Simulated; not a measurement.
B4SbP3 as one 8-atom ordering (Amm2) on the zincblende lattice, relaxed with r2SCAN. Space group Amm2 (No. 38), orthorhombic; conventional cell a = 3.332 Å, b = 6.685 Å, c = 9.472 Å, 13.18 Å³ an atom. P is surrounded by 4 B at 1.99–2.05 Å; P is surrounded by 4 B at 1.93–2.08 Å; Sb is surrounded by 4 B at 2.15–2.19 Å and 2 Sb at 3.33 Å; B is surrounded by 4 P at 2.05–2.08 Å; B is surrounded by 3 P at 1.99–2.00 Å and 1 Sb at 2.19 Å; B is surrounded by 2 P at 1.93 Å and 2 Sb at 2.15 Å.

```cif
data_structure
_symmetry_space_group_name_H-M 'Amm2'
_symmetry_Int_Tables_number 38
_cell_length_a 3.3316
_cell_length_b 6.6848
_cell_length_c 9.4721
_cell_angle_alpha 90.000
_cell_angle_beta 90.000
_cell_angle_gamma 90.000
_cell_volume 210.95
loop_
_atom_site_label
_atom_site_type_symbol
_atom_site_symmetry_multiplicity
_atom_site_Wyckoff_symbol
_atom_site_fract_x
_atom_site_fract_y
_atom_site_fract_z
_atom_site_occupancy
P1 P 2 a 0.00000 0.50000 0.50285 1
P2 P 4 e 0.50000 0.25461 0.74953 1
Sb1 Sb 2 a 0.00000 0.50000 0.99940 1
B1 B 2 b 0.50000 0.50000 0.37651 1
B2 B 4 d 0.00000 0.76677 0.13279 1
B3 B 2 b 0.50000 0.50000 0.85659 1
```

4 runs of the program on this cell differ in the functional (and in the settings that go with it). Levels are in eV from each run's valence top; v1 is the last filled band, c1 the first empty one.

Run A, mean stress -1.4 GPa (compression positive):

| point | v5 | v3 | v1 | c1 | c2 | c3 |
| --- | --- | --- | --- | --- | --- | --- |
| Γ | -2.63 | -0.50 | 0.00 | 1.23 | 1.63 | 2.99 |
| Y | -4.03 | -3.27 | -1.46 | 1.53 | 1.88 | 3.31 |
| C₀ | -3.78 | -3.05 | -1.11 | 2.21 | 2.58 | 2.91 |

Run B, mean stress +1.3 GPa (compression positive):

| point | v5 | v3 | v1 | c1 | c2 | c3 |
| --- | --- | --- | --- | --- | --- | --- |
| Γ | -2.40 | -0.47 | 0.00 | 0.62 | 0.96 | 2.16 |
| Y | -3.69 | -2.97 | -1.33 | 0.83 | 1.21 | 2.47 |
| C₀ | -3.44 | -2.78 | -1.01 | 1.47 | 1.84 | 2.14 |

Run C, mean stress 0.0 GPa (compression positive):

| point | v5 | v3 | v1 | c1 | c2 | c3 |
| --- | --- | --- | --- | --- | --- | --- |
| Γ | -2.55 | -0.49 | 0.00 | 0.73 | 1.15 | 2.36 |
| Y | -3.92 | -3.15 | -1.43 | 0.96 | 1.36 | 2.70 |
| C₀ | -3.65 | -2.95 | -1.08 | 1.63 | 2.02 | 2.36 |

Run D, mean stress -1.5 GPa (compression positive):

| point | v5 | v3 | v1 | c1 | c2 | c3 |
| --- | --- | --- | --- | --- | --- | --- |
| Γ | -2.65 | -0.49 | 0.00 | 1.92 | 2.32 | 3.68 |
| Y | -4.07 | -3.31 | -1.50 | 2.22 | 2.56 | 4.02 |
| C₀ | -3.83 | -3.09 | -1.14 | 2.91 | 3.28 | 3.61 |

Q: Match the runs to PBE, r2SCAN, HSE06, PBE0.

A: A is HSE06, B is PBE, C is r2SCAN, D is PBE0. In order of the gap: PBE 0.46, r2SCAN 0.58, HSE06 1.08, PBE0 1.77 eV. The stress vanishes for r2SCAN, which relaxed the cell.

No spin polarisation. The prototype was imposed, so other structures may be more stable.

No spin-orbit coupling is included; it can move band edges with weight on the heavy atoms by tenths of an eV.

The program warns that its thresholds are loose for a hybrid's stress.

The meshes of the hybrids are coarse, so their gaps aren't converged to the digits shown.

Wall time of the runs with 8 atoms in the input: PBE band structure, 20 s; r2SCAN single point, 25 s; PBE relaxation, 50 s; r2SCAN relaxation, 56 s; PBE0 single point, 4.6 min; HSE06 single point, 4.7 min. They ran on 4 threads of Intel Xeon at 2.5 GHz (Skylake/Cascade Lake). Launch command: `dft run input.yaml --threads 4 --pin off --max-ram 6451MiB --backend cpu --events-out ev --progress --plain --runs-dir out`. The times give a sense of scale, and aren't a controlled comparison. The hosts were shared, and the program was a development build.
